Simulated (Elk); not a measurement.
# A metal with nuclear charge 38.32 (Sr–Y)

The nuclei carry fractional charges, and the cell as many electrons: an alchemical model of alloying.

Elk 11.2.3 (with local patches), all-electron APW+lo, PBEsol, scalar-relativistic bands, R·Kmax = 7.5, lmax = 8, energies extrapolated to zero smearing, Fermi–Dirac smearing of 0.082 eV, spheres of 2.60 bohr, meshes bcc 12×12×12, fcc 12×12×12, hcp 11×11×6; all structures at 47.97 Å³/atom, hcp at c/a = 1.62. For eight real non-magnetic metals such differences agreed with a second LAPW code within 2 meV/atom on the same meshes, but the meshes themselves leave up to 10 meV/atom. N(EF) comes from the interpolated density of states. The volume was set, not relaxed.

```tsv
structure	E − E(bcc, no spin) (meV/atom)	N(EF), interpolated DOS (states/eV/atom)
bcc	0.0	?
fcc	6.0	?
hcp	0.3	2.06
```

Q: Fill in "N(EF), interpolated DOS (states/eV/atom)" for the row "bcc".

A: 1.71.

Q: Fill in "N(EF), interpolated DOS (states/eV/atom)" for the row "fcc".

A: 1.91.

Cost: 3 timed runs behind this needed 17 to 46 s of wall time each, on one thread of Arm Neoverse N1. Launch command: `OMP_NUM_THREADS=1 elk`. The hosts were shared with other jobs.
